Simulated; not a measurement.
**Relaxing ruthenium (omega (AlB2-type))**

Method: DFT, revPBE, plane waves (420 eV) with PAW, scalar-relativistic. The PAW files were generated under PBE, with cores re-solved for the functional.

k-point mesh 9×9×12, Fermi-Dirac smearing 0.1 eV, no spin polarisation. Cell and atoms relax.

Starting structure:

```
CELL_PARAMETERS angstrom
4.24692 0.00000 0.00000
-2.12346 3.67794 0.00000
0.00000 0.00000 2.60336
ATOMIC_POSITIONS crystal
Ru 0.00000 0.00000 0.00000
Ru 0.33333 0.66667 0.50000
Ru 0.66667 0.33333 0.50000
```

Q: The pressure at the start is 15.9 GPa. By how much does the volume change?

A: From 13.55 to 14.27 Å³ per atom, 5.3 %. The final cell has a = 4.284 Å, c = 2.694 Å (c/a = 0.629).

Q: How much energy does the relaxation gain?

A: 40.7 meV per atom.

Timing: the revPBE relaxation behind this (3 atoms in its input) took 7.8 s of wall time on 2 threads (processor not recorded). The program was a development build.
